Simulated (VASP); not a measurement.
# VASP inputs for RbCl (rocksalt)

INCAR

```
EDIFF = 1E-7
NSW = 0
NELM = 120
LREAL = .FALSE.
SIGMA = 0.02
IBRION = -1
LCHARG = .FALSE.
ISMEAR = -1
LASPH = .TRUE.
NBANDS = 15
PREC = Accurate
ISIF = 2
ENCUT = 520
LWAVE = .FALSE.
GGA = PE
```

KPOINTS

```
KPOINTS created by Atomic Simulation Environment
0
Gamma
6 6 6
0 0 0
```

KPOINTS_OPT

```
special points
6
Reciprocal
0.0000000000 0.0000000000 0.0000000000 1
0.5000000000 0.0000000000 0.5000000000 1
0.6250000000 0.2500000000 0.6250000000 1
0.3750000000 0.3750000000 0.7500000000 1
0.5000000000 0.5000000000 0.5000000000 1
0.5000000000 0.2500000000 0.7500000000 1
```

POSCAR

```
Rb Cl
 1.0000000000000000
    -0.0000000000000000    3.3058128185602906    3.3058128185602906
     3.3058128185602906   -0.0000000000000000    3.3058128185602906
     3.3058128185602906    3.3058128185602906   -0.0000000000000000
 Rb  Cl
   1   1
Cartesian
  0.0000000000000000  0.0000000000000000 -0.0000000000000000
  3.3058128185602906  3.3058128185602906  3.3058128185602906
```

VASP ran with the recommended PBE PAW datasets (16 valence electrons in the cell).

Task: Predict the results.

Result: gap between bands v and c 4.95 eV; least direct gap 4.95 eV; pressure 0.6 GPa.

Band v is the last that the valence electrons fill when counted band by band, and c is the next. Levels in eV from the top of v:

```json
{"point": "Γ", "v−1": "0.00", "v": "0.00", "c": "4.95", "c+1": "7.98"}
{"point": "X", "v−1": "-0.10", "v": "-0.10", "c": "6.22", "c+1": "8.00"}
{"point": "K", "v−1": "-0.28", "v": "-0.22", "c": "6.94", "c+1": "8.67"}
{"point": "L", "v−1": "-0.33", "v": "-0.33", "c": "7.70", "c+1": "7.92"}
{"point": "W", "v−1": "-0.24", "v": "-0.24", "c": "7.65", "c+1": "7.65"}
```

Run time: a run of the PBE single point behind this (2 atoms in its input) took 19 s on one MPI rank of Intel Xeon Platinum 8488C. The command was `mpirun -np 1 vasp_std`. The host was shared with other jobs.
